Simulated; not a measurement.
Steps from a short run of molecular dynamics on a 2×2×1 supercell (16 atoms) of BP (wurtzite), relaxed with r2SCAN; forces from PBEsol, 3×3×4 mesh, Fermi-Dirac smearing of 0.039 eV, a Langevin thermostat at fixed volume, set at 450 K. Computed, non-magnetic; the trajectory is short and the cell small, so nothing here is a converged average. The structure comes from a prototype and may be hypothetical.

Cell vectors in Å:
```
 6.3816  0.0000  0.0000
-3.1908  5.5267  0.0000
 0.0000  0.0000  5.2954
```

Problem. At 27 fs the positions in Å are
```
B    0.007   1.840   0.024
B    1.615   0.870   2.686
P    0.039   1.844   1.996
P    1.564   0.920   4.672
B   -1.653   4.569  -0.111
B    0.005   3.700   2.581
P   -1.583   4.571   1.918
P   -0.080   3.709   4.556
B    3.156   1.883  -0.006
B    4.790   0.929   2.663
P    3.196   1.804   1.995
P    4.768   0.962   4.714
B    1.531   4.640   0.024
B    3.235   3.647   2.632
P    1.629   4.620   2.065
P    3.092   3.768   4.536
```
What are the forces, and how far does the free energy (smearing included) lie above that of step 0, with the atoms on their sites?

Solution. 33.0 meV an atom; forces in eV/Å:
```
B   -0.449   0.596  -0.151
B   -0.250   0.379  -0.460
P   -0.235  -0.227   0.001
P    0.582  -0.138  -0.795
B   -0.283   0.746   1.279
B    0.254  -0.332   0.637
P   -0.294   0.308  -0.069
P    1.113  -0.612   0.731
B   -0.081   0.253   0.206
B    0.500   0.222   0.631
P   -0.264   0.353  -0.224
P   -0.207  -0.123  -1.163
B   -0.264   0.057  -0.026
B   -0.548   0.213  -0.483
P   -0.124  -0.354  -1.727
P    0.551  -1.343   1.614
```

Problem. At 42 fs the positions in Å are
```
B    0.008   1.814   0.006
B    1.600   0.919   2.698
P    0.023   1.850   1.982
P    1.583   0.998   4.642
B   -1.680   4.694  -0.094
B    0.029   3.715   2.604
P   -1.542   4.578   1.891
P   -0.059   3.660   4.561
B    3.146   1.865  -0.016
B    4.811   0.946   2.714
P    3.190   1.784   1.981
P    4.737   0.982   4.741
B    1.553   4.653   0.024
B    3.195   3.679   2.628
P    1.659   4.675   2.001
P    3.065   3.674   4.558
```
What are the forces, and how far does the free energy (smearing included) lie above that of step 0, with the atoms on their sites?

Solution. 44.8 meV an atom; forces in eV/Å:
```
B   -0.779   1.143   0.333
B   -0.031  -0.385  -1.112
P    0.138   0.218   0.304
P   -0.147  -1.294  -0.690
B    0.362  -1.623   0.363
B    0.508  -0.312  -0.140
P   -1.159   0.683   0.998
P    0.003   1.159   1.057
B    0.153   0.508   0.915
B   -0.034   0.290  -0.148
P   -0.184   1.200   0.270
P    0.696  -0.955  -1.865
B   -0.632  -0.482  -0.408
B    0.431  -0.366  -0.708
P   -0.716  -0.992  -0.234
P    1.390   1.207   1.064
```

Problem. At 45 fs the positions in Å are
```
B   -0.020   1.844   0.010
B    1.592   0.915   2.669
P    0.017   1.854   1.979
P    1.594   1.000   4.623
B   -1.683   4.697  -0.067
B    0.041   3.705   2.608
P   -1.543   4.581   1.890
P   -0.050   3.654   4.568
B    3.155   1.872   0.000
B    4.812   0.975   2.726
P    3.179   1.788   1.977
P    4.735   0.981   4.728
B    1.559   4.663   0.022
B    3.192   3.679   2.599
P    1.659   4.677   1.985
P    3.069   3.654   4.574
```
What are the forces, and how far does the free energy (smearing included) lie above that of step 0, with the atoms on their sites?

Solution. 39.2 meV an atom; forces in eV/Å:
```
B   -0.014   0.465   0.073
B   -0.007  -0.367  -0.681
P    0.156   0.265   0.269
P   -0.683  -1.116  -0.265
B    0.464  -1.553  -0.215
B    0.311  -0.056  -0.181
P   -0.968   0.472   1.133
P   -0.199   1.565   0.979
B   -0.050   0.078   0.599
B   -0.205  -0.236  -0.482
P    0.053   1.171   0.264
P    0.690  -0.745  -1.601
B   -0.623  -0.745  -0.511
B    0.422  -0.332  -0.038
P   -0.739  -0.638   0.165
P    1.393   1.771   0.493
```

Problem. At 48 fs the positions in Å are
```
B   -0.045   1.878   0.014
B    1.580   0.904   2.635
P    0.011   1.858   1.979
P    1.601   1.000   4.604
B   -1.686   4.684  -0.046
B    0.054   3.695   2.604
P   -1.549   4.584   1.894
P   -0.042   3.655   4.577
B    3.171   1.878   0.021
B    4.810   1.000   2.734
P    3.166   1.793   1.981
P    4.737   0.981   4.709
B    1.565   4.669   0.017
B    3.191   3.676   2.571
P    1.660   4.677   1.972
P    3.076   3.638   4.591
```
What are the forces, and how far does the free energy (smearing included) lie above that of step 0, with the atoms on their sites?

Solution. 38.0 meV an atom; forces in eV/Å:
```
B    0.530  -0.262  -0.097
B    0.091  -0.185  -0.154
P    0.118   0.232   0.123
P   -0.973  -1.047   0.159
B    0.547  -1.169  -0.702
B    0.110   0.234  -0.002
P   -0.705   0.173   1.115
P   -0.324   1.874   0.709
B   -0.330  -0.343   0.164
B   -0.318  -0.617  -0.782
P    0.246   1.008   0.166
P    0.681  -0.554  -1.165
B   -0.594  -0.852  -0.532
B    0.367  -0.251   0.602
P   -0.783  -0.350   0.410
P    1.338   2.108  -0.014
```

Problem. At 51 fs the positions in Å are
```
B   -0.064   1.905   0.018
B    1.564   0.890   2.603
P    0.004   1.863   1.981
P    1.607   0.999   4.591
B   -1.690   4.662  -0.032
B    0.066   3.692   2.602
P   -1.559   4.590   1.899
P   -0.033   3.662   4.590
B    3.188   1.882   0.046
B    4.806   1.014   2.744
P    3.155   1.801   1.988
P    4.739   0.981   4.687
B    1.568   4.675   0.015
B    3.194   3.668   2.548
P    1.661   4.678   1.966
P    3.085   3.631   4.607
```
What are the forces, and how far does the free energy (smearing included) lie above that of step 0, with the atoms on their sites?

Solution. 41.2 meV an atom; forces in eV/Å:
```
B    0.880  -0.813  -0.205
B    0.241   0.120   0.380
P    0.040   0.219  -0.045
P   -1.107  -1.013   0.494
B    0.656  -0.633  -1.001
B   -0.125   0.429   0.178
P   -0.367  -0.208   0.982
P   -0.433   1.958   0.429
B   -0.607  -0.629  -0.362
B   -0.410  -0.793  -1.132
P    0.415   0.682   0.060
P    0.672  -0.383  -0.528
B   -0.497  -0.880  -0.544
B    0.216  -0.040   1.140
P   -0.769  -0.172   0.519
P    1.194   2.156  -0.365
```

Problem. At 54 fs the positions in Å are
```
B   -0.078   1.931   0.015
B    1.548   0.875   2.575
P   -0.006   1.866   1.988
P    1.612   0.995   4.583
B   -1.689   4.631  -0.026
B    0.079   3.691   2.602
P   -1.570   4.597   1.910
P   -0.022   3.674   4.605
B    3.202   1.882   0.069
B    4.800   1.022   2.747
P    3.146   1.813   1.996
P    4.742   0.981   4.662
B    1.569   4.672   0.016
B    3.199   3.659   2.530
P    1.663   4.677   1.963
P    3.096   3.631   4.619
```
What are the forces, and how far does the free energy (smearing included) lie above that of step 0, with the atoms on their sites?

Solution. 46.7 meV an atom; forces in eV/Å:
```
B    1.082  -1.359  -0.128
B    0.398   0.564   0.875
P    0.025   0.235  -0.315
P   -1.200  -0.993   0.661
B    0.737  -0.028  -1.012
B   -0.371   0.556   0.360
P   -0.010  -0.654   0.653
P   -0.538   1.908   0.067
B   -0.751  -0.706  -0.882
B   -0.461  -0.883  -1.393
P    0.469   0.203  -0.049
P    0.646  -0.287   0.183
B   -0.330  -0.675  -0.558
B    0.037   0.283   1.565
P   -0.743  -0.060   0.535
P    1.011   1.894  -0.563
```

Timing: the PBEsol dynamics run behind this (16 atoms in its input) took 3.2 min of wall time on 4 threads of Arm Neoverse N1. Command: `dft run input.yaml --threads 4 --pin off --max-ram 3686MiB --backend cpu --events-out ev --progress --plain --runs-dir out`. The host was shared with other jobs. The program was a development build.
